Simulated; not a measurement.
# Dielectric response of SiC (10-10) films

How well do thin wurtzite SiC (10-10) films screen a perpendicular field?

Calculated with an electronic-structure code; plane-wave DFT, PBE, built-in PAW, in the first sound run; inputs show where later runs differ.

### Step 1. The structure

The cell holds 12 atoms: 6 Si and 6 C. Its edges and angles: a = 3.080 Å, b = 5.050 Å, c = 24.224 Å, α = 90.0°, β = 90.0°, γ = 90.0°. It derives from SiC (wurtzite SiC). Vacuum lies along c.

### Step 2. Relaxation, 12 atoms, units 3

The structure is relaxed first, because levels and dipoles at a surface follow the positions of the outer atoms.

input.yaml

```yaml
crystal:
  lattice:
    - [3.08, 0.0, 0.0]
    - [0.0, 5.05, 0.0]
    - [0.0, 0.0, 24.2238359019]
  atoms:
    - { symbol: Si, position: [0.0, 0.0, 0.3715348814] }
    - { symbol: C, position: [0.0, 0.375, 0.3715348814] }
    - { symbol: Si, position: [0.5, 0.5, 0.408239201] }
    - { symbol: C, position: [0.5, 0.875, 0.408239201] }
    - { symbol: Si, position: [0.5, 0.0, 0.4816478402] }
    - { symbol: C, position: [0.5, 0.375, 0.4816478402] }
    - { symbol: Si, position: [0.0, 0.5, 0.5183521598] }
    - { symbol: C, position: [0.0, 0.875, 0.5183521598] }
    - { symbol: Si, position: [0.0, 0.0, 0.591760799] }
    - { symbol: C, position: [0.0, 0.375, 0.591760799] }
    - { symbol: Si, position: [0.5, 0.5, 0.6284651186] }
    - { symbol: C, position: [0.5, 0.875, 0.6284651186] }
kpoints:
  mp_grid: { grid: [8, 6, 1] }
hamiltonian:
  xc: pbe
scf:
  occupations: { method: fixed }
  convergence: { dr2_threshold: 1.0e-09 }
efield:
  axis: 3
  dipole_correction: true
  ramp_position: 0.97
  ramp_width: 0.06
relax:
  f_tol: 0.003
  max_steps: 100
output:
  write_potential: true
  write_density: true
  volumetric_format: npy
```

The run is started by

```
$ dft run input.yaml --threads 4 --pin off --max-ram 16384MiB --backend cpu --events-out ev --progress --plain --runs-dir out
```

Numbers of over 12 decimals in the logs are rounded to 6 here.

What it wrote:

```text
Engine: dft, aarch64-unknown-linux-gnu
Pseudopotentials: kind: paw
Pseudopotential: Si, paw, valence charge 4, recommended cutoff 420 eV (normal), Si.paw
Pseudopotential: C, paw, valence charge 4, recommended cutoff 420 eV (normal), C.paw
Functional definition: PBE
  parameter kappa = 0.804
  parameter beta = 0.066725
  exchange = pbe_x(kappa = kappa, mu = beta*pi^2/3)
  correlation = pbe_c(beta = beta)
Crystal: 12 atoms, lattice volume = 376.778 Å³
Basis set: ecut = 420 eV, 7343 PW (Γ), exchange–correlation on 48×72×324 points (8 copies of the dense FFT grid, shifted against one another)
Bands: 36, of which v1, the nominal top of the filled ones, is band 24 counted from 1 (23 counted from 0)
Symmetry: 2 space group operations
k-points: 20 of 48 (time reversal used)
Non-local potential: Si, projectors of the file, l = 0: 2, l = 1: 2, l = 2: 2
Non-local potential: C, projectors of the file, l = 0: 2, l = 1: 2, l = 2: 1
PAW form: soft (Blöchl's): semilocal exchange-correlation on the pseudo side does not see the compensation charge
PAW one-centre angular grid: Si, 110 points (default); XC on 64 Gauss nodes
PAW one-centre angular grid: C, 110 points (default); XC on 64 Gauss nodes
Initial density: superposition of atomic densities (neutral atoms: chi_scale 0, normalization atom), corrected by the library's trained network
Initial wavefunctions: pseudopotential atomic-orbital guess
Functional: x = pbe(κ = 0.804, μ = 0.219515), c = pbe(β = 0.066725)
SCF iter   1: F=—  HF=-5317.077611 eV  |F-HF|=—  |Δ(HF+E_count)|=         —  Δρ=4.24e-3  dr2=5.96e-2  ethr=1.77e-3  p=0.000 e·Å  D=1.17e-13 V/Å  ΔV_dip=-0.00 eV  dr2_dipole=5.75e-10  V_vac-E_F(+/−)=5.31/5.31 eV  ⟨swp⟩=5.4  Hψ=3413  notcnv=0  defer=200
efield: sawtooth ramp at fractional position 0.9700 (set: `efield.ramp_position`, or a place that a band, a saddle search or an elastic batch's reference lends), width 0.0600; the density the first Hamiltonian is built on has a dipole p = 0.000 e·Å; the dipole correction subtracts the counter field D = 1.17e-13 V/Å, which shifts the + side's vacuum level by -0.00 eV against the − side's; the planar-averaged density in the ramp window peaks in size at 3.7e-6 e/Å³
preconditioner: auto → Resta (q_TF=auto, 1.935 Å⁻¹)  ε∞=2.6  [insulator: Δε(μ)=0.544 eV  Ē_g=10.638 eV  n_scr=36 (ndim 8)  ℏωp=13.3 eV  f_vac=0.581  ε∞_Penn≈2.6  vacuum switching on, ρ_ref=8.2e-3 e/Å³]
SCF iter   2: F=—  HF=-5317.070526 eV  |F-HF|=—  |Δ(HF+E_count)|=   7.08e-3  Δρ=2.10e-3  dr2=1.81e-2  ethr=1.24e-4  p=-0.000 e·Å  D=-2.68e-6 V/Å  ΔV_dip=0.00 eV  dr2_dipole=1.25e-8  V_vac-E_F(+/−)=5.32/5.32 eV  ⟨swp⟩=2.8  Hψ=1393  notcnv=0  defer=200  κ⁻¹=1.0e0(r=1)
density mixer auto → broyden: gapped, with many states about μ (density of states about μ 0.50 of a free-electron gas's, 36 screened modes)
SCF iter   3: F=—  HF=-5317.069345 eV  |F-HF|=—  |Δ(HF+E_count)|=   1.18e-3  Δρ=1.26e-3  dr2=5.14e-3  ethr=3.78e-5  p=0.000 e·Å  D=1.33e-5 V/Å  ΔV_dip=-0.00 eV  dr2_dipole=3.28e-8  V_vac-E_F(+/−)=5.28/5.28 eV  ⟨swp⟩=2.5  Hψ=914  notcnv=0  defer=200  κ⁻¹=1.1e-1(r=2)
SCF iter   4: F=—  HF=-5317.069288 eV  |F-HF|=—  |Δ(HF+E_count)|=   5.63e-5  Δρ=2.69e-4  dr2=2.17e-4  ethr=1.07e-5  p=-0.000 e·Å  D=-2.16e-5 V/Å  ΔV_dip=0.00 eV  dr2_dipole=8.59e-8  V_vac-E_F(+/−)=5.29/5.29 eV  ⟨swp⟩=3.0  Hψ=1097  notcnv=0  defer=200  κ⁻¹=9.5e-3(r=3)
SCF iter   5: F=—  HF=-5317.069391 eV  |F-HF|=—  |Δ(HF+E_count)|=   1.03e-4  Δρ=7.88e-5  dr2=2.40e-5  ethr=4.51e-7  p=0.000 e·Å  D=4.68e-5 V/Å  ΔV_dip=-0.00 eV  dr2_dipole=3.59e-7  V_vac-E_F(+/−)=5.29/5.29 eV  ⟨swp⟩=2.5  Hψ=1050  notcnv=0  defer=200  κ⁻¹=8.8e-4(r=4)
SCF iter   6: F=—  HF=-5317.069408 eV  |F-HF|=—  |Δ(HF+E_count)|=   1.71e-5  Δρ=3.69e-5  dr2=7.33e-6  ethr=5.01e-8  p=-0.000 e·Å  D=-7.90e-5 V/Å  ΔV_dip=0.00 eV  dr2_dipole=1.08e-6  V_vac-E_F(+/−)=5.29/5.29 eV  ⟨swp⟩=2.4  Hψ=935  notcnv=0  defer=199  κ⁻¹=1.7e-4(r=5)
SCF iter   7: F=—  HF=-5317.069415 eV  |F-HF|=—  |Δ(HF+E_count)|=   6.94e-6  Δρ=1.93e-5  dr2=4.35e-6  ethr=1.53e-8  p=0.000 e·Å  D=9.21e-5 V/Å  ΔV_dip=-0.00 eV  dr2_dipole=1.49e-6  V_vac-E_F(+/−)=5.29/5.29 eV  ⟨swp⟩=2.4  Hψ=948  notcnv=0  defer=184  κ⁻¹=7.9e-5(r=6)
SCF iter   8: F=—  HF=-5317.069537 eV  |F-HF|=—  |Δ(HF+E_count)|=   1.22e-4  Δρ=7.13e-6  dr2=1.86e-7  ethr=9.06e-9  p=-0.000 e·Å  D=-4.89e-6 V/Å  ΔV_dip=0.00 eV  dr2_dipole=3.29e-9  V_vac-E_F(+/−)=5.29/5.29 eV  ⟨swp⟩=2.0  Hψ=814  notcnv=0  defer=176  κ⁻¹=3.0e-6(r=7)
SCF iter   9: F=—  HF=-5317.069537 eV  |F-HF|=—  |Δ(HF+E_count)|=   1.81e-7  Δρ=2.47e-6  dr2=3.06e-8  ethr=3.87e-10  p=-0.000 e·Å  D=-2.68e-7 V/Å  ΔV_dip=0.00 eV  dr2_dipole=1.00e-11  V_vac-E_F(+/−)=5.29/5.29 eV  ⟨swp⟩=2.3  Hψ=1127  notcnv=0  defer=176  κ⁻¹=1.0e-6(r=8)
SCF iter  10: F=—  HF=-5317.069537 eV  |F-HF|=—  |Δ(HF+E_count)|=   2.26e-8  Δρ=9.16e-7  dr2=3.28e-9  ethr=6.38e-11  p=0.000 e·Å  D=2.42e-7 V/Å  ΔV_dip=-0.00 eV  dr2_dipole=9.78e-13  V_vac-E_F(+/−)=5.29/5.29 eV  ⟨swp⟩=2.2  Hψ=993  notcnv=0  defer=176  κ⁻¹=2.3e-7(r=8)
SCF iter  11: F=-5317.069537 eV  HF=-5317.069537 eV  |F-HF|=1.79e-10  |Δ(HF+E_count)|=   2.16e-9  Δρ=4.21e-7  dr2=7.67e-10  ethr=2.08e-12  p=-0.000 e·Å  D=-1.62e-7 V/Å  ΔV_dip=0.00 eV  dr2_dipole=7.18e-14  V_vac-E_F(+/−)=5.29/5.29 eV  ⟨swp⟩=9.2  Hψ=4423  notcnv=0
SCF 1 converged in 11 iterations: F = -5317.069537 eV  dr2 = 7.67e-10
  greatest PAW one-centre occupation: 0.651 electrons in one spin orbital (limit 2), on the C atom at site 3 (counted from 0), in its partial waves of l = 0
relax step   1: F+E_penalty+E_count = -5317.06953707 eV  Δ(F+E_penalty+E_count) = +0.000e0 eV  max|allowed force component| = 2.433e0 eV/Å  Δτ_max = 0.0000 Å  (11 SCF iters, accepted)
Initial density: handed on by an earlier stage of this run
Initial wavefunctions: those handed on with the density
iter 1 solved again at ethr=9.29e-4 eV; its pass at ethr=3.10e-3 eV (dr2=4.46e-1 eV) is discarded
SCF iter   1: F=—  HF=-5318.030757 eV  |F-HF|=—  |Δ(HF+E_count)|=         —  Δρ=8.99e-3  dr2=4.66e-1  ethr=9.29e-4  p=-0.000 e·Å  D=-1.62e-7 V/Å  ΔV_dip=0.00 eV  dr2_dipole=7.22e-12  V_vac-E_F(+/−)=5.56/5.56 eV  ⟨swp⟩=1.6  Hψ=3202  notcnv=0  defer=193
[...]
relax step   4: F+E_penalty+E_count = -5318.33418097 eV  Δ(F+E_penalty+E_count) = -1.365e-1 eV  max|allowed force component| = 1.329e-1 eV/Å  Δτ_max = 0.0360 Å  (10 SCF iters, accepted)
[...]
relax step   5: F+E_penalty+E_count = -5318.33737823 eV  Δ(F+E_penalty+E_count) = -3.197e-3 eV  max|allowed force component| = 5.139e-2 eV/Å  Δτ_max = 0.0107 Å  (9 SCF iters, accepted)
[...]
relax step   6: F+E_penalty+E_count = -5318.33784506 eV  Δ(F+E_penalty+E_count) = -4.668e-4 eV  max|allowed force component| = 6.695e-3 eV/Å  Δτ_max = 0.0051 Å  (7 SCF iters, accepted)
SCF iter   1: F=—  HF=-5318.337766 eV  |F-HF|=—  |Δ(HF+E_count)|=         —  Δρ=1.37e-4  dr2=1.01e-4  ethr=1.94e-6  p=-0.000 e·Å  D=-7.41e-7 V/Å  ΔV_dip=0.00 eV  dr2_dipole=1.02e-10  V_vac-E_F(+/−)=5.42/5.42 eV  ⟨swp⟩=2.9  Hψ=1500  notcnv=0  defer=200
efield: sawtooth ramp at fractional position 0.9700 (set: `efield.ramp_position`, or a place that a band, a saddle search or an elastic batch's reference lends), width 0.0600; the density the first Hamiltonian is built on has a dipole p = -0.000 e·Å; the dipole correction subtracts the counter field D = -7.41e-7 V/Å, which shifts the + side's vacuum level by +0.00 eV against the − side's; the planar-averaged density in the ramp window peaks in size at 5.3e-8 e/Å³
SCF iter   2: F=—  HF=-5318.337739 eV  |F-HF|=—  |Δ(HF+E_count)|=   2.67e-5  Δρ=5.00e-5  dr2=1.39e-5  ethr=2.11e-7  p=0.000 e·Å  D=1.30e-6 V/Å  ΔV_dip=-0.00 eV  dr2_dipole=6.72e-11  V_vac-E_F(+/−)=5.42/5.42 eV  ⟨swp⟩=2.4  Hψ=1207  notcnv=0  defer=162  κ⁻¹=1.0e0(r=1)
density mixer auto → broyden: gapped, where msr1 would fit the directions that read negative (density of states about μ 0.09 of a free-electron gas's, 36 screened modes)
SCF iter   3: F=—  HF=-5318.337735 eV  |F-HF|=—  |Δ(HF+E_count)|=   4.36e-6  Δρ=2.89e-5  dr2=2.34e-6  ethr=2.90e-8  p=-0.000 e·Å  D=-1.53e-7 V/Å  ΔV_dip=0.00 eV  dr2_dipole=2.69e-11  V_vac-E_F(+/−)=5.42/5.42 eV  ⟨swp⟩=2.2  Hψ=1005  notcnv=0  defer=161  κ⁻¹=6.1e-2(r=2)
SCF iter   4: F=—  HF=-5318.337865 eV  |F-HF|=—  |Δ(HF+E_count)|=   1.31e-4  Δρ=8.55e-6  dr2=1.83e-7  ethr=4.87e-9  p=0.000 e·Å  D=9.30e-7 V/Å  ΔV_dip=-0.00 eV  dr2_dipole=2.27e-11  V_vac-E_F(+/−)=5.42/5.42 eV  ⟨swp⟩=2.4  Hψ=1061  notcnv=0  defer=153  κ⁻¹=5.4e-3(r=3)
SCF iter   5: F=—  HF=-5318.337865 eV  |F-HF|=—  |Δ(HF+E_count)|=   1.19e-8  Δρ=3.65e-6  dr2=2.77e-8  ethr=3.82e-10  p=-0.000 e·Å  D=-3.24e-8 V/Å  ΔV_dip=0.00 eV  dr2_dipole=1.74e-11  V_vac-E_F(+/−)=5.42/5.42 eV  ⟨swp⟩=2.5  Hψ=1091  notcnv=0  defer=152  κ⁻¹=5.3e-4(r=4)
SCF iter   6: F=—  HF=-5318.337865 eV  |F-HF|=—  |Δ(HF+E_count)|=   7.43e-9  Δρ=8.26e-7  dr2=1.51e-9  ethr=5.78e-11  p=0.000 e·Å  D=9.65e-7 V/Å  ΔV_dip=-0.00 eV  dr2_dipole=2.44e-11  V_vac-E_F(+/−)=5.42/5.42 eV  ⟨swp⟩=2.8  Hψ=1060  notcnv=0  defer=153  κ⁻¹=4.2e-5(r=5)
SCF iter   7: F=-5318.337865 eV  HF=-5318.337865 eV  |F-HF|=4.37e-11  |Δ(HF+E_count)|=  8.04e-10  Δρ=2.59e-7  dr2=2.06e-10  ethr=2.08e-12  p=-0.000 e·Å  D=-1.65e-7 V/Å  ΔV_dip=0.00 eV  dr2_dipole=1.91e-11  V_vac-E_F(+/−)=5.42/5.42 eV  ⟨swp⟩=8.7  Hψ=4205  notcnv=0
SCF 7 converged in 7 iterations: F = -5318.337865 eV  dr2 = 2.06e-10
relax step   7: F+E_penalty+E_count = -5318.33786545 eV  Δ(F+E_penalty+E_count) = -2.039e-5 eV  max|allowed force component| = 2.606e-3 eV/Å  Δτ_max = 0.0018 Å  (7 SCF iters, accepted)
NSCF: frozen V_eff on 20 k-points
the band table was solved once a step of the walk had ended and its energy, with any forces and stress, was formed, with the checks that follow a solve (5690 applications of the Hamiltonian). They found nothing against the state; the energy, forces and stress were not computed again (output.eigenvalues in the input reference)
WARN: The output density's exchange-correlation potential varies sharply where the density is thin. Do not read a vacuum level from v_tot or v_xc, or from such a field of the output density. On a cell that repeats whose density bears no net charge and no dipole along the vacuum's axis use v_es (v_loc + v_h of the components); under efield.dipole_correction with no amplitude use v_es + v_field, which holds any externa [...]
SCF converged after 7 iterations
Stability not checked: this state was not tested for a lower state beside it, because the mixer in use, unlike msr1, does not test its closes by its own steps (another_mixer; see scf.mixing.algorithm and scf.lower_state_search)
Free energy (F): -5318.337865 eV
Harris-Foulkes:  -5318.337865 eV  (|F-HF|=4.37e-11)
Internal energy: -5318.337865 eV  (E = F + TS)
E sigma→0 (E₀):  -5318.337865 eV
Fermi energy:    -0.415862 eV
Dipole field:    D = 0.000004 V/Å  (p = 0.000009 e·Å, saw-weighted, corrected)
Work function:   Φ+ = 5.4176 eV   Φ− = 5.4177 eV
Levels:          The Fermi level and band energies are counted from a zero that moves with the ramp; work functions are not
--- Per-component energies (eV) ---
  E_band       = -307.258738
  E_kinetic    = 806.590068
  E_local      = -25779.327848  (includes V_loc(G=0)·N_el)
  E_nonlocal   = 313.776025
  E_hartree    = 12528.603702
  E_xc         = -629.298873
  E_vxc        = -650.879893  (∫ρ·V_xc dr)
  E_paw        = -3672.038515  (= ΣΔE_a)
  E_vpaw       = -54.624718  (= ΣTr[D̂ρ^β])
  E_aug_tail   = 0.000080  (compensation charges beyond the density's cutoff)
  E_efield     = 0.000000  (sawtooth field / dipole correction)
  E_vefield    = 0.000000  (∫n·V_field dr)
  E_ewald      = 11113.357496
  E_smearing   = -0.000000  (= −TS)
  E_closure    = 0.000000  (closes the sum)
  Σ components = -5318.337865   (vs F -5318.337865, Δ=0.00e0)
--- Forces (eV/Å), atoms counted from 1 ---
  atom   1  Si     0.00000000     0.00039481     0.00101952
  atom   2  C      0.00000000    -0.00172103    -0.00108515
  atom   3  Si     0.00000000     0.00216349     0.00259674
  atom   4  C      0.00000000    -0.00099158    -0.00151768
  atom   5  Si     0.00000000     0.00050268     0.00043011
  atom   6  C      0.00000000    -0.00034606    -0.00091728
  atom   7  Si     0.00000000     0.00050327    -0.00044400
  atom   8  C      0.00000000    -0.00034688     0.00092793
  atom   9  Si     0.00000000     0.00216105    -0.00260725
  atom  10  C      0.00000000    -0.00099008     0.00152489
  atom  11  Si     0.00000000     0.00039778    -0.00102463
  atom  12  C      0.00000000    -0.00172394     0.00108607
  max |Σ_I F_I| component: 1.07e-5 eV/Å
--- Band table (eV; the first three rows and the last of 20) ---
  k-point 0: bands = [... 20 lower, -1.1976, -1.1425, -0.7962, -0.4380, 1.9867, 2.1766, 2.6754, 3.3428, ... 8 higher]
  k-point 1: bands = [... 20 lower, -1.5550, -1.2378, -0.9297, -0.5743, 1.9684, 2.2229, 2.5826, 3.0843, ... 8 higher]
  k-point 2: bands = [... 20 lower, -1.8164, -1.3278, -1.2622, -0.7578, 1.8249, 2.0459, 2.7875, 2.9575, ... 8 higher]
  k-point 19: bands = [... 20 lower, -2.5851, -2.5851, -0.8692, -0.8692, 1.0001, 1.0001, 3.2381, 3.2381, ... 8 higher]
--- Relaxed structure (7 steps of the walk, 7 accepted, 0 SCFs on fresh bases) ---
  F+E_penalty+E_count = -5318.33786545 eV   max|allowed force component| = 2.606e-3 eV/Å
  atoms:
    - { symbol: Si, position: [0.0, 0.023382, 0.381479] }
    - { symbol: C, position: [0.0, 0.365367, 0.374190] }
    - { symbol: Si, position: [0.5, 0.491309, 0.404541] }
    - { symbol: C, position: [0.5, 0.865071, 0.406240] }
    - { symbol: Si, position: [0.5, 0.00256791, 0.482734] }
    - { symbol: C, position: [0.5, 0.377303, 0.481781] }
    - { symbol: Si, position: [0.0, 0.502568, 0.517266] }
    - { symbol: C, position: [0.0, 0.877303, 0.518219] }
    - { symbol: Si, position: [0.0, -0.00869071, 0.595459] }
    - { symbol: C, position: [0.0, 0.365071, 0.593760] }
    - { symbol: Si, position: [0.5, 0.523381, 0.618521] }
    - { symbol: C, position: [0.5, 0.865367, 0.625810] }
```

Elapsed: 44 s, on 4 threads of Arm Neoverse V1, shared host; peak memory 0.75 GiB.

Relaxation path:

| step | energy less that of the first step (eV) | largest force component (eV/Å) |
| --- | --- | --- |
| 1 | 0.0000 | 2.4334 |
| 2 | -0.8621 | 1.6447 |
| 3 | -1.1281 | 2.2396 |
| 4 | -1.2646 | 0.1329 |
| 5 | -1.2678 | 0.0514 |
| 6 | -1.2683 | 0.0067 |
| 7 | -1.2683 | 0.0026 |

The run keeps the 2 symmetry operations that it works with, so distortions that break them were not tested.

The atoms that moved most (Å):

| atom | dx | dy | dz | length |
| --- | --- | --- | --- | --- |
| Si1 | 0.000 | 0.118 | 0.241 | 0.268 |
| Si11 | 0.000 | 0.118 | -0.241 | 0.268 |
| Si9 | 0.000 | -0.044 | 0.090 | 0.100 |
| Si3 | 0.000 | -0.044 | -0.090 | 0.100 |
| C12 | 0.000 | -0.049 | -0.064 | 0.081 |
| C2 | 0.000 | -0.049 | 0.064 | 0.081 |
| C4 | 0.000 | -0.050 | -0.048 | 0.070 |
| C10 | 0.000 | -0.050 | 0.048 | 0.070 |

Numbers from this step:

```
gap on the k-mesh             : 1.416 eV
dipole along the normal       : 8.58e-6 e·Å
ionisation energy, upper face : 5.418 eV
electron affinity, upper face : 4.002 eV
```

Running mean over 2.667 Å of the planar mean; the ramp of the sawtooth is left out. Table of electron's electrostatic potential energy less the highest filled level by z:

z (Å), electron's electrostatic potential energy less the highest filled level (eV) and a bar from the least value:
```
      3.0       5.42 ##############################
      3.5       5.42 ##############################
      4.0       5.42 ##############################
      4.5       5.42 ##############################
      5.0       5.42 ##############################
      5.5       5.41 ##############################
      6.0       5.38 ##############################
      6.5       5.29 ##############################
      7.0       4.90 #############################
      7.5       3.41 ##########################
      8.0       0.13 ###################
      8.5      -3.78 ##########
      9.0      -6.57 ####
      9.5      -7.61 ##
     10.0      -8.23 #
     10.5      -8.51 
     11.0      -8.03 #
     11.5      -7.76 ##
     12.0      -7.83 #
     12.5      -7.79 ##
     13.0      -7.83 #
     13.5      -8.34 
     14.0      -8.45 
     14.5      -7.88 #
     15.0      -7.18 ###
     15.5      -5.26 #######
     16.0      -1.64 ###############
     16.5       2.12 #######################
     17.0       4.46 ############################
     17.5       5.18 #############################
     18.0       5.36 ##############################
     18.5       5.40 ##############################
     19.0       5.41 ##############################
     19.5       5.42 ##############################
     20.0       5.42 ##############################
     20.5       5.42 ##############################
     21.0       5.42 ##############################
```

The relaxation took 7 steps and lowered the energy by 1.3 eV; the largest force on the free atoms ends at 0.0026 eV/Å.

The gap is 1.42 eV, with the valence edge 5.42 eV and the conduction edge 4.00 eV under the upper vacuum level.

[end of part 1 of 6]

[Logs are printed without paths, hosts, clocks, repeated set-up lines and the standing remarks that a program may print on its own settings, such as how far it seeks lower states.]

[Hosts, paths, dates, database ids (printed as entryN), source tags and the programs' standing remarks are cut or masked in the printed files.]

[Maps of the electrostatic potential energy from the program leave out the sawtooth potential of an applied field or a dipole correction, so their vacuum need not be flat; planar profiles and work functions include it.]
